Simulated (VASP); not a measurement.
# BeTe: GW band gap, scheme by scheme

BeTe, F-43m (no. 216), 2 atoms in the cell. PBE, GW; PAW potentials Te_GW, Be_GW (PBE set).

| GW scheme | Iterations | Frequency points | Quasiparticle gap on the mesh (eV) | Gap of the starting point on the mesh (eV) | Quasiparticle gap at the zone centre (eV) | Starting gap at the zone centre (eV) | Correction of the gap between the band edges on the mesh (eV) |
|---|---|---|---|---|---|---|---|
| G0W0 low-scaling | 1 | 12 | 2.63 | 1.84 | 4.56 | 3.56 | 0.79 |
| G0W0 | 1 | 96 | 2.65 | 1.84 | 4.59 | 3.56 | 0.81 |
| evGW | 4 | 96 | 2.95 | 1.84 | 4.94 | 3.56 | 1.11 |
| QSGW | 5 | 96 | 3.18 | 1.84 | 5.20 | 3.56 | 1.34 |

Limits: spin-orbit coupling is left out, which can change the gap by several tenths of an eV or more with Te; the gaps are those between levels on the mesh, so a band edge that lies off it isn't seen.

## Input of the first row

INCAR.step1:
```
PREC = Accurate
ENCUT = 300
ISMEAR = 0
SIGMA = 0.05
LASPH = True
LREAL = False
GGA = PE
ALGO = Normal
EDIFF = 1E-8
NELM = 150
LWAVE = True
LCHARG = False
KPAR = 4
```

INCAR.step2, as INCAR.step1 but for:
```
- ALGO = Normal
- NELM = 150
+ ALGO = Exact
+ NELM = 1
+ ISTART = 1
+ NBANDS = 196
+ LOPTICS = True
```

INCAR.step3:
```
PREC = Accurate
ENCUT = 300
ISMEAR = 0
SIGMA = 0.05
LASPH = True
LREAL = False
GGA = PE
ALGO = G0W0R
NBANDS = 196
NBANDSGW = 8
ENCUTGW = 160
NOMEGA = 12
PRECFOCK = Fast
ISTART = 1
LWAVE = False
LCHARG = False
MAXMEM = 1800
LFOCKSTD = True
```

KPOINTS:
```
k-points
0
Gamma
  4 4 4
```

POSCAR:
```
BeTe
1.0
    0.0000000000      2.7700000000      2.7700000000
    2.7700000000      0.0000000000      2.7700000000
    2.7700000000      2.7700000000      0.0000000000
Te Be
1 1
Direct
    0.7500000000      0.7500000000      0.7500000000
    0.0000000000      0.0000000000      0.0000000000
```

Commands (each step's output is kept before the next begins):
```
cat potpaw_PBE.64/Te_GW/POTCAR potpaw_PBE.64/Be_GW/POTCAR > POTCAR
cp INCAR.step1 INCAR
mpirun -np 4 vasp_std > vasp.out
cp INCAR.step2 INCAR
mpirun -np 4 vasp_std > vasp.out
cp INCAR.step3 INCAR
mpirun -np 4 vasp_std > vasp.out
```

Changes of the last row against the first:
```
(step 3)
- ALGO = G0W0R
- NBANDSGW = 8
- NOMEGA = 12
- MAXMEM = 1800
- LFOCKSTD = True
+ ALGO = QPGW
+ NBANDSGW = 14
+ NOMEGA = 96
+ NELMGW = 5
+ OMEGAMAX = 30
+ LOPTICS = True
+ LPEAD = True
+ KPAR = 4
```

VASP 6.6.1 took 262 s on 4 cores (Intel Xeon Platinum 8488C (Sapphire Rapids)), a shared host.
